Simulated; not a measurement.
Elements on the sites of an ideal rock salt lattice, at a guessed lattice constant:

```xyz
16
Lattice="-4.1734 4.1734 0.0000 -4.1734 0.0000 4.1734 0.0000 4.1734 4.1734" Properties=species:S:1:pos:R:3 pbc="T T T"
N    -6.2601    6.2601    6.2601
N    -4.1734    4.1734    6.2601
N    -4.1734    6.2601    4.1734
N    -6.2601    4.1734    4.1734
N    -2.0867    4.1734    4.1734
N    -4.1734    2.0867    4.1734
N    -4.1734    4.1734    2.0867
N    -2.0867    2.0867    2.0867
Al    0.0000    0.0000    0.0000
Al    0.0000    2.0867    2.0867
Al   -2.0867    4.1734    2.0867
Al   -4.1734    4.1734    4.1734
Zr   -4.1734    2.0867    2.0867
Hf   -2.0867    2.0867    0.0000
Hf   -2.0867    0.0000    2.0867
Hf   -2.0867    2.0867    4.1734
```

Cell and atoms were relaxed without symmetry on coarser meshes and computed once more. Computed with DFT PBE, scalar-relativistic, plane waves, PAW.

Cutoff 420 eV; k points 7×7×7 on the computed 16-atom cell (Γ-centred); Gaussian smearing, width 0.10 eV; no spin polarisation.

The relaxation ran on 3×3×3 k points with a smearing of 0.1 eV, from sites shaken by 0.02 Å.

Question: What does the relaxation give?

Answer: A volume of 10.45 Å³/atom and no gap on the mesh. It lies 1.19 eV/atom below the elements' standard states (static lattices, no corrections for gases). The atoms leave their sites by 0.10 Å (root mean square) and 0.18 Å at most, and the cell stretches by up to 1.4 % at fixed volume.

```
CELL_PARAMETERS angstrom
-4.32665 4.31964 -0.00002
-4.38142 -0.05479 4.36226
0.05482 4.37445 4.36229
ATOMIC_POSITIONS crystal
N 0.75239 0.77876 0.72033
N 0.24824 0.77244 0.72662
N 0.76308 0.23728 0.73637
N 0.73990 0.76043 0.25945
N 0.26070 0.23963 0.73866
N 0.23763 0.76272 0.26180
N 0.75239 0.22763 0.27145
N 0.24822 0.22133 0.27776
Al 0.00027 0.00008 0.99902
Al 0.00028 0.00005 0.49904
Al 0.50030 0.00005 0.49905
Al 0.50024 0.50016 0.49899
Zr 0.50029 0.50005 0.99903
Hf 0.50030 0.00006 0.99902
Hf 0.00033 0.50005 0.99905
Hf 0.00029 0.50003 0.49906
```

Spin-orbit coupling is left out, which matters for the bands of heavy elements.

Cost: 2 runs of about 15 core-minutes in all (earlier runs that led there not counted), on Arm Neoverse V1 (shared hosts).